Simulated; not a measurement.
**Two states of NiF₂**

```
Ni F
1.0
     4.65829    0.00000    0.00000
     0.00000    4.65829    0.00000
     0.00000    0.00000    3.06214
Ni F
2 4
Direct
  0.00000 0.00000 0.00000
  0.50000 0.50000 0.50000
  0.30400 0.30400 0.00000
  0.69600 0.69600 0.00000
  0.80400 0.19600 0.50000
  0.19600 0.80400 0.50000
```

Method: PBE; PAW, plane waves to 420 eV, 5×5×8 Γ-centred mesh, fermi-dirac occupations (width 0.0969 eV), atoms fixed.

State A: Ni1 up, Ni2 down (collinear spin). State B: Ni1 up, Ni2 up (collinear spin).

Problem. Which state is lower, and how do they differ?

Solution. State A is lower by 21.9 meV an atom at zero smearing.

| state | free energy (meV/atom) | largest moment in a small sphere (μB) | net moment (μB/cell) | gap on mesh (eV) | pressure (GPa) | largest force (eV/Å) |
| --- | --- | --- | --- | --- | --- | --- |
| A | 0.0 | 1.60 | 0.00 | 1.41 | 4.6 | 0.12 |
| B | 21.7 | 1.67 | 4.00 | 0.78 | 5.4 | 0.07 |

Origin: a known structure type with other elements, at an estimated volume, so it need not be a known compound. Caveats: gaps of Fe, Co and Ni magnets come out low on these datasets; an odd or shifted mesh can miss the band edges, so this level's true gap may be smaller.

Of two timed runs behind this (inputs of 6 atoms), the shorter took 53 s of wall time and the longer 62 s, on one thread (processor not recorded). The program was a development build.
